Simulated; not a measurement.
¹⁷O NMR of the central transition in Sr3Ti2O7 at a changed volume

Cell: an entry of the Crystallography Open Database (COD), relaxed with PBE at fixed cell and then changed (volume scaled by 0.96, ions relaxed).

Space group I4/mmm (No. 139); a = 3.8463, c = 20.1243 Å.

| site | Wyckoff | site symmetry | x | y | z |
| --- | --- | --- | --- | --- | --- |
| Sr1 | 2b | 4/mmm | 0.0000 | 0.0000 | 0.5000 |
| Sr2 | 4e | 4mm | 0.0000 | 0.0000 | 0.3148 |
| Ti | 4e | 4mm | 0.0000 | 0.0000 | 0.0980 |
| O6 | 2a | 4/mmm | 0.0000 | 0.0000 | 0.0000 |
| O7 | 4e | 4mm | 0.0000 | 0.0000 | 0.1951 |
| O9 | 8g | 2mm. | 0.0000 | 0.5000 | 0.0963 |

One atom of each set is listed; the run and its k-mesh use a cell of 12 atoms with edges of 10.42, 10.42, 10.42 Å.

Level of theory: DFT, PBE, plane waves and PAW, scalar-relativistic, 420 eV cutoff, Γ-centred 11×11×11 k-points, Fermi–Dirac smearing 0.02 eV.

¹⁷O has I = 5/2 and Q = -25.58 mb (Pyykkö 2018); at 7.05 T its Larmor frequency is ν₀ = 40.7 MHz. Only the quadrupole interaction is simulated: positions count from each site's isotropic chemical shift, and J coupling is left out, as are shift anisotropy and dipolar coupling, which fast spinning averages.

Task: Give C_Q, η, the quadrupolar product P_Q = |C_Q|(1 + η²/3)^½, the second-order isotropic shift and the breadth of the pattern (fast magic-angle spinning) for each O site.

Result: 

| site | first shell | C_Q (MHz) | η | P_Q (MHz) | δ_QIS (ppm) | breadth (kHz) |
| --- | --- | --- | --- | --- | --- | --- |
| O6 | 2 Ti at 1.97 Å, angle 180°; also 4 Sr at 2.72 Å | -0.853 | 0.00 | 0.853 | -2.64 | 0.230 |
| O7 | 1 Ti at 1.95 Å, 1 Sr at 2.41 Å; also 4 Sr at 2.73 Å | 0.554 | 0.00 | 0.554 | -1.11 | 0.0970 |
| O9 | 2 Ti at 1.92 Å, angle 178°; also 4 Sr at 2.63–2.73 Å | -0.506 | 0.51 | 0.527 | -1.01 | 0.0951 |

δ_QIS = −(ν_Q²/30ν₀²)[I(I+1) − 3/4](1 + η²/3) × 10⁶ ppm with ν_Q = 3|C_Q|/[2I(2I−1)]; it falls as 1/B₀² in ppm, and the breadth as 1/B₀ in kHz.

An axis of threefold or higher order runs through O6 and O7, so V_zz lies along it and η is zero. At O9 V_zz points along the line of its two bonds (within 1°).

Without spin–orbit coupling (the program notes it for Sr) the gradients can shift by some per cent, and by up to a factor of two, as the program warns. At this changed cell the PBE pressure is 10 GPa.

The run behind this (12 atoms in its input) took 81 s on 4 threads of Arm Neoverse V1, with a peak memory of 1.3 GiB. Command: `dft run input.yaml --threads 4 --pin off --max-ram 8192MiB --backend cpu --events-out ev --progress --plain --runs-dir out`. The host was shared, so the time is rough. The program was a development build.
